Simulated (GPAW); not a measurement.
# TiO (Pm-3m) in GPAW: notebook, part 2 of 2

GPAW 26.7.0.

## 3. Single point from a typed occupation, LDA+U, collinear spin, ferromagnetic start

run.py reads:

```python
import numpy as np
from ase import Atoms
from ase.units import Ha
from gpaw import PW
from gpaw.dft import DFT
from gpaw.hubbard import aoom

atoms = Atoms(['Ti', 'O'],
              cell=[[2.70834008, 0.0, 0.0],
                    [0.0, 2.70834008, 0.0],
                    [0.0, 0.0, 2.70834008]],
              scaled_positions=[[0.0, 0.0, 0.0],
                                [0.5, 0.5, 0.5]],
              pbc=True)
atoms.set_initial_magnetic_moments([2.0, 0.0])

def hold(setup, l, U, n_smm):
    """Build the Hubbard potential of this atom from a typed occupation matrix."""
    free = setup.hubbard_u.calculate

    def calculate(setup, D_sii):
        energy, dH_sii = free(setup, D_sii)
        m = 2 * l + 1
        first = np.cumsum([0] + [2 * x + 1 for x in setup.l_j])
        blocks = [slice(first[j], first[j] + m) for j, x in enumerate(setup.l_j) if x == l]
        for s, n_mm in enumerate(n_smm):
            _, V_ii = aoom(D_sii[s], l, setup.l_j, setup.n_j, setup.N0_q)
            for i1 in blocks:
                for i2 in blocks:
                    V_ii[i1, i2] *= U / Ha / 2 * (np.eye(m) - 2 * np.array(n_mm))
            dH_sii[s] = V_ii
        return energy, dH_sii

    setup.hubbard_u.calculate = calculate
    return free

# occupation matrices [spin][m][m'] in real spherical harmonics, m = -l ... l
start = {
    0: [[[0.5231, 0.221, 0.2676, 0.3121, 0.1777],
         [0.221, 0.5916, -0.3455, 0.0654, 0.263],
         [0.2676, -0.3455, 0.559, 0.2209, -0.082],
         [0.3121, 0.0654, 0.2209, 0.1951, 0.081],
         [0.1777, 0.263, -0.082, 0.081, 0.1312]],
        [[0.0, 0.0, 0.0, 0.0, 0.0],
         [0.0, 0.0, 0.0, 0.0, 0.0],
         [0.0, 0.0, 0.0, 0.0, 0.0],
         [0.0, 0.0, 0.0, 0.0, 0.0],
         [0.0, 0.0, 0.0, 0.0, 0.0]]],
}

dft = DFT(atoms,
          mode=PW(600),
          xc='LDA',
          kpts={'size': (7, 7, 7), 'gamma': True},
          occupations={'name': 'methfessel-paxton', 'order': 0, 'width': 0.05},
          setups={0: ':d,2.0'},
          nbands=21,
          convergence={'density': 0.0001, 'energy': 1e-05},
          maxiter=120,
          symmetry={'point_group': False},
          converge=False,
          txt='gpaw.txt')
free = {a: hold(dft.setups[a], l, 2, start[a]) for a, l in {0: 2}.items()}
dft.converge(steps=11)
for a, calculate in free.items():
    dft.setups[a].hubbard_u.calculate = calculate
dft.converge()
print(f'Energy: {dft.calculate_energy():.6f} eV')
print('Forces (eV/A):')
print(dft.calculate_forces().round(4))
print('Stress (eV/A^3):', dft.calculate_stress().round(6))
print('Moments:', dft.magmoms()[1][:, 2].round(3))
dft.write_converged()
dft.write_gpw_file('gs.gpw')
for a, l in {0: 2}.items():
    setup = dft.setups[a]
    for s, D_ii in enumerate(dft.density.D_asii[a]):
        n_mm = aoom(D_ii, l, setup.l_j, setup.n_j, setup.N0_q)[0]
        print(f'atom {a} spin {s} trace {n_mm.trace():.4f} eigenvalues', *np.linalg.eigvalsh(n_mm).round(3))
        np.savetxt(f'occupation-{a}-{s}.dat', n_mm, fmt='%8.4f')
```

Potentials or basis: the program's PAW data sets (release 1.2.1) made for this functional, pw.

Launch:

```sh
$ OMP_NUM_THREADS=1 python run.py
```

gpaw.txt:

```text
Diagonalizing LCAO Hamiltonian
Converting LCAO to pw mode
   .------.
  /|      |
 * |      |
 | .-O----.
 |/      /
 Ti-----*

Atoms  # Å, Bohr magnetons
|   | symbol |        x |        y |        z |    initial magnetic moments |
|---|--------|----------|----------|----------|-----------------------------|
| 0 |     Ti | 0.000000 | 0.000000 | 0.000000 | ( 0.0000,  0.0000,  2.0000) |
| 1 |      O | 1.354170 | 1.354170 | 1.354170 | ( 0.0000,  0.0000,  0.0000) |

Unit cell  # Å
| periodic |        x |        y |        z |  lengths |    angles |
|----------|----------|----------|----------|----------|-----------|
|      yes | 2.708340 | 0.000000 | 0.000000 | 2.708340 | 90.000000 |
|      yes | 0.000000 | 2.708340 | 0.000000 | 2.708340 | 90.000000 |
|      yes | 0.000000 | 0.000000 | 2.708340 | 2.708340 | 90.000000 |

Number of symmetries: 1
Symmetry operations  # r_c * U_cc + t_c -> r_c
|   | kind |            matrix            |
|---|------|------------------------------|
| 0 |  E   |  1, 0, 0,  0, 1, 0,  0, 0, 1 |

BZ-sampling:
  Number of BZ points: 343
  Number of IBZ points: 172

  Monkhorst-Pack size: [7, 7, 7]
  Monkhorst-Pack shift: [0, 0, 0]

K-points  # in reciprocal-cell coordinates
|     |                                coordinates |     weight |
|-----|--------------------------------------------|------------|
|   0 | (  0.00000000,   0.00000000,   0.00000000) | 0.00291545 |
|   1 | (  0.00000000,   0.00000000,   0.14285714) | 0.00583090 |
|   2 | (  0.00000000,   0.00000000,   0.28571429) | 0.00583090 |
|   3 | (  0.00000000,   0.00000000,   0.42857143) | 0.00583090 |
|   4 | (  0.00000000,   0.14285714,  -0.42857143) | 0.00583090 |
|   5 | (  0.00000000,   0.14285714,  -0.28571429) | 0.00583090 |
|   6 | (  0.00000000,   0.14285714,  -0.14285714) | 0.00583090 |
|   7 | (  0.00000000,   0.14285714,   0.00000000) | 0.00583090 |
|   8 | (  0.00000000,   0.14285714,   0.14285714) | 0.00583090 |
|   9 | (  0.00000000,   0.14285714,   0.28571429) | 0.00583090 |
| ... |                                            |            |
| 171 | (  0.42857143,   0.42857143,   0.42857143) | 0.00583090 |

Plane wave coefficients: 691
Cutoff: 600.0 eV

Spin-components: 2 (collinear spins)
Bands:           21
Projectors:      11
Spin-degeneracy: 1
Datatype:        complex128

Parallelization:
  kpt:    1
  domain: 1
  band:   1

Density:
  Valence electrons: 18.0
  Components: 2
  Grid points: [16 16 16]
[... 129 lines left out ...]
|iter:  14| |  -15.663869 | -8.18c| -1.28 |  +0.9231|
|iter:  15| |  -15.664077 | -7.91c| -1.28 |  +0.9229|
|iter:  16| |  -15.664250 | -8.05c| -1.28 |  +0.9227|
|iter:  17| |  -15.678870 | -5.48 | -1.28 |  +0.9070|
|iter:  18| |  -15.677204 | -7.24 | -1.28 |  +0.9091|
|iter:  19| |  -15.773479 | -3.84 | -1.28 |  +0.7998|
|iter:  20| |  -15.851574 | -3.95 | -1.33 |  +0.6991|
|iter:  21| |  -15.937655 | -3.81 | -1.40 |  +0.5689|
|iter:  22| |  -15.839564 | -3.48 | -1.52 |  +0.7188|
|iter:  23| |  -15.825443 | -4.56 | -1.38 |  +0.7476|
|iter:  24| |  -15.971568 | -3.34 | -1.35 |  +0.5175|
|iter:  25| |  -15.833536 | -3.38 | -1.57 |  +0.7479|
|iter:  26| |  -16.065530 | -2.83 | -1.36 |  +0.3083|
|iter:  27| |  -16.090147 | -3.87 | -1.95 |  +0.1628|
|iter:  28| |  -16.091398 | -4.36 | -2.40 |  +0.1618|
|iter:  29| |  -16.091509 | -4.99 | -2.58 |  +0.1661|
|iter:  30| |  -16.091584 | -6.27 | -2.93 |  +0.1756|
|iter:  31| |  -16.091710 | -6.13 | -3.20 |  +0.1806|
|iter:  32| |  -16.091719c| -7.05 | -3.69 |  +0.1824|
|iter:  33| |  -16.091723c| -7.50c| -3.92 |  +0.1819|
|iter:  34| |  -16.091726c| -7.45c| -4.24c|  +0.1815|
SCF steps: 34
Energy contributions relative to reference atoms: (reference = -25201.857128)

Energy contributions:
  Kinetic:           6.986636
  Coulomb:          -7.060878
  Zero:              0.078378
  External:          0.000000
  Xc:              -16.095329
  Entropy:          -0.001064
  Spinorbit:         0.000000
  ----------------------------
  Free energy:     -16.092258
  Extrapolated:    -16.091726

Forces  # eV/Ang
|        x |       y |       z |
|----------|---------|---------|
| -0.00000 | 0.00000 | 0.00000 |  # Ti   0
|  0.00000 | 0.00000 | 0.00000 |  # O    1

Stress tensor  # eV/Ang^3
|        x |        y |        z |
|----------|----------|----------|
| 0.186799 | 0.000010 | 0.000010 |
| 0.000010 | 0.186725 | 0.000014 |
| 0.000010 | 0.000014 | 0.186750 |

Total magnetic moment: (0.000000, 0.000000, 0.181461)

Local magnetic moments
|        x |        y |        z |
|----------|----------|----------|
| 0.000000 | 0.000000 | 0.134757 |  # Ti   0
| 0.000000 | 0.000000 | 0.008736 |  # O    1

Fermi level: 11.779
Eigenvalues  # (at kpt = [0.000, 0.000, 0.000])
| band index |      eig [eV] | occ [0-1] |      eig [eV] | occ [0-1] |
|------------|---------------|-----------|---------------|-----------|
|          0 |       -46.058 |     1.000 |       -45.915 |     1.000 |
|        ... |               |           |               |           |
|          2 |       -22.264 |     1.000 |       -22.123 |     1.000 |
|          3 |       -22.263 |     1.000 |       -22.123 |     1.000 |
|          4 |        -9.533 |     1.000 |        -9.507 |     1.000 |
|          5 |         7.135 |     1.000 |         7.160 |     1.000 |
|          6 |         7.135 |     1.000 |         7.160 |     1.000 |
|          7 |         7.135 |     1.000 |         7.160 |     1.000 |
[... 8 lines left out ...]
|         16 |        31.379 |     0.000 |        31.438 |     0.000 |
|         17 |        31.379 |     0.000 |        31.439 |     0.000 |
|        ... |               |           |               |           |
|         20 |        37.223 |     0.000 |        37.286 |     0.000 |

No gap
No difference between direct/indirect transitions
Writing to gs.gpw (mode='')

  __  _  _
 | _ |_)|_||  |
 |__||  | ||/\| - 26.7.0

Input parameters:
  mode=PW(ecut=600.0),
  convergence={'density': 0.0001, 'energy': 1e-05},
  kpts=MonkhorstPack(size=(7, 7, 7), gamma=True),
  maxiter=120,
  nbands=21,
  occupations=Occupations(name='methfessel-paxton', order=0, width=0.05),
  setups={0: ':d,2.0'},
  symmetry=Symmetry(point_group=False),
  xc=XC(name='LDA')
# Writing to gs.gpw (mode='')
```

stdout:

```text
Energy: -16.091726 eV
Forces (eV/A):
[[-0.  0.  0.]
 [ 0.  0.  0.]]
Stress (eV/A^3): [1.86799e-01 1.86725e-01 1.86750e-01 1.40000e-05 1.00000e-05 1.00000e-05]
Moments: [0.135 0.009]
atom 0 spin 0 trace 1.2151 eigenvalues 0.068 0.068 0.068 0.506 0.506
atom 0 spin 1 trace 1.0343 eigenvalues 0.066 0.066 0.066 0.418 0.418
```

It took 5.4 min on 1 thread of Intel Xeon at 2.70GHz, shared host; peak memory 0.24 GiB.

What came out:

| Property | Result |
| --- | --- |
| Free energy | -16.0923 eV |
| Pressure | -29.9 GPa |
| Band gap on the k mesh | none (metal or under the smearing width) |
| Net moment | 0.18 μB per cell |
| Site moments | Ti +0.13; O +0.01 μB |

Eigenvalues of the final occupation matrices:
```tsv
site	spin	trace	eigenvalues
atom 1 	1	1.22	0.07 0.07 0.07 0.51 0.51
atom 1 	2	1.03	0.07 0.07 0.07 0.42 0.42
```

Caveat: the cutoff is short for stress and forces, so pressures can be off by a GPa or more; the occupation matrix was held by a function in the script for the first cycles and then freed; the end state hangs on it; the pressure on the cell as given is tens of GPa. The state reached can hang on the start; a lower one may exist.
